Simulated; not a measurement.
Method: DFT PBE, scalar-relativistic, plane waves, PAW. All cells share a 420 eV cutoff and Γ-centred k meshes spaced about 0.3 Å⁻¹ or finer (0.25 for metals, 2π included). No spin polarisation.

These are static total energies at zero pressure.

Two forms of In₂GaAs₃ were relaxed alike.

A. Space group I-4m2 (No. 119), tetragonal, a = 4.263 Å, c = 18.201 Å. Around In lie 4 As at 2.66 Å; Ga is surrounded by 4 As at 2.53 Å; around As on a site of symmetry 2mm lie 2 Ga at 2.53 Å and 2 In at 2.66 Å; As on a site of symmetry -4m2 has 4 In at 2.66 Å.

B. Space group Cmc2_1 (No. 36), orthorhombic, a = 12.775 Å, b = 7.378 Å, c = 6.997 Å. In has 4 As at 2.67–2.68 Å; Ga is surrounded by 4 As at 2.49–2.52 Å; As on a site of symmetry m has 2 Ga at 2.49–2.52 Å and 2 In at 2.68 Å; around As on a site of symmetry 1 lie 1 Ga at 2.49 Å and 3 In at 2.67–2.68 Å.

Question: Which is lower in energy, and by how much?

Answer: They are level within the accuracy (3 meV/atom apart, with B the lower in these runs). A has In and Ga ordered on zinc blende sites, space group I-4m2 (No. 119), 27.6 Å³/atom and no gap on its mesh; B has In and Ga ordered on wurtzite sites, space group Cmc2_1 (No. 36), 27.5 Å³/atom and no gap. Both come from trial cells of a structure search.

The zero gap of I-4m2, Cmc2_1 may come from the functional, which often closes small gaps. Cells relaxed within their symmetry can be saddle points.

Of two of the runs behind this (PBE cell relaxation; inputs of 6 to 12 atoms), the shorter needed 5.2 min of wall time and the longer 13 min, on one thread of Intel Xeon at 2.7 GHz. Launch command: `dft run input.yaml --threads 1 --pin off --max-ram 2560MiB --backend cpu --events-out ev --progress --plain --runs-dir out`. The hosts were shared, so the times are rough. The program was a development build.
